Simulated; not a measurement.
Computed with an electronic-structure code, DFT PBE, scalar-relativistic, plane waves, PAW. All cells share a 420 eV cutoff and Γ-centred k meshes spaced at most about 0.3 Å⁻¹ (about 0.25 or finer for metals, 2π included). No spin polarisation.

Energies over the elements count from the elements' standard structures at the same level (N₂ as a molecule), with no fitted energy shifts.

These are static total energies at zero pressure. The comparison covers the computed candidates alone. Spin–orbit coupling, which can matter for Ta, is left out.

A search for TaAl3N4 gave 6 distinct relaxed structures. Coordination counts N atoms around Al and Ta (those within 1.25 times the shortest such distance or 1.15 times the sum of covalent radii). Cells relaxed within their symmetry can be saddle points.

**Question.** Which structure of TaAl3N4 came out lowest?

**Answer.** The one with space group P-3m1 (No. 164), reached from: Ta and Al ordered on nickel arsenide sites. It has a = 2.878 Å, c = 10.275 Å, 9.2 Å³/atom, no gap on the mesh. Ta has 6 N at 2.25 Å, 2 Al at 2.69 Å and 6 Ta at 2.88 Å; Al on a site of symmetry -3m is surrounded by 6 N at 2.06 Å; Al on a site of symmetry 3m is surrounded by 6 N at 2.03–2.06 Å, 1 Al at 2.44 Å and 1 Ta at 2.69 Å; N on its first site is surrounded by 3 Al at 2.03 Å and 3 Ta at 2.25 Å; 1 more site not described. Its energy over the elements is −0.97 eV/atom. A negative formation energy is needed for stability but isn't enough: competing phases decide. An observed structure of this formula, if there is one, may be missing.

Space group P-3m1 (No. 164). a = 2.878 Å, b = 2.878 Å, c = 10.275 Å, α = 90.00°, β = 90.00°, γ = 120.00°
```json
{"atom": "Ta", "site": "1a", "symmetry": "-3m.", "x": "0.0000", "y": "0.0000", "z": "0.0000"}
{"atom": "Al", "site": "1b", "symmetry": "-3m.", "x": "0.0000", "y": "0.0000", "z": "0.5000"}
{"atom": "Al", "site": "2c", "symmetry": "3m.", "x": "0.0000", "y": "0.0000", "z": "0.2621"}
{"atom": "N", "site": "2d", "symmetry": "3m.", "x": "0.3333", "y": "0.6667", "z": "0.1483"}
{"atom": "N", "site": "2d", "symmetry": "3m.", "x": "0.3333", "y": "0.6667", "z": "0.6187"}
```

**Question.** How much higher is the I4/mmm structure with 9.3 Å³/atom and coordination Ta 6, Al 6 (reached from: Ta and Al ordered on rock salt sites)?

**Answer.** 133 meV/atom. It has no gap on its mesh.

**Question.** How much higher is the P-6m2 structure with 9.6 Å³/atom and coordination Ta 6, Al 6 (reached from: Ta and Al ordered on tungsten carbide sites)?

**Answer.** 277 meV/atom. Its gap on the mesh is 0.04 eV.

Some structure types and database cells were kept out of the candidates from the start, so a known form may be missing.
